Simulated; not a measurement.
**PaS2 in the fluorite structure**

Method: PBE, scalar-relativistic; collinear spin; PAW, 420 eV, Γ-centred 10×10×10 mesh, 0.05 eV Gaussian smearing. The datasets are the program's generated set soft_2.

```
Pa S
1.0
     0.00000    3.25075    3.25075
     3.25075    0.00000    3.25075
     3.25075    3.25075    0.00000
Pa S
1 2
Direct
  0.00000 0.00000 0.00000
  0.25000 0.25000 0.25000
  0.75000 0.75000 0.75000
```

The structure was built from a prototype; whether the compound forms in it isn't claimed.

Magnetic state: ferromagnetic, site spin moments Pa 0.82 μB.

The geometry was relaxed with PBE and stays fixed; the gap of the first row includes a band path, the others are on their meshes. A negative pressure means that the level wants a smaller cell.

```
                                                    level    k-mesh  gap (eV)  P (GPa)  largest spin moment (μB)  f electrons (Löwdin)  rough cost (core-min)
                                                      PBE  10×10×10     metal      0.0                      0.82                  1.94                      –
                                                   PBEsol  10×10×10     metal     -4.1                      0.80                  1.94                      –
PBE with spin–orbit coupling, moments started along [001]  10×10×10     metal      0.8                      0.24                  1.90                      6
```

(1) And under LDA (10×10×10): gap, the largest spin moment, pressure?

1 further run on this cell is left out: an axis equivalent by symmetry, a state in doubt, or a level under which the cell is compressed.

Answer:

(1) Gap zero (metallic), pressure -5.9 GPa, largest spin moment 0.80 μB.

**Why the levels differ.**

To first order a pressure P at this geometry moves the equilibrium volume by ΔV/V ≈ P/B0, with B0 = 89 GPa from PBE's equation of state: PBE with spin–orbit coupling 0.79/88.5 = +0.9 %, about 23.1 Å³/atom; PBEsol −4.10/88.5 = −4.6 %, about 21.8 Å³/atom; LDA −5.92/88.5 = −6.7 %, about 21.4 Å³/atom (from 22.90). These are estimates, not relaxations, and those over 6 % overshoot where the cell shrinks, since it stiffens.

The pressures rise from LDA over PBEsol to PBE. The gradient terms favour an uneven density and so weaken the binding; PBEsol's are smaller than PBE's, and LDA has none.

Site moments are integrated over atomic spheres, and over Gaussian weights of 0.5 Å with spin–orbit coupling, which catches less, so rows with and without it don't compare exactly; the coupling itself also lowers spin moments.

Semilocal functionals without a Hubbard U often give a metal, as here, for f-electron compounds that are insulators. The run wasn't fully tested for a lower electronic state.

Levels after the first row that show no cost went on from its state.

Pressures are a third of the stress tensor's trace; costs are rough, on shared cores.
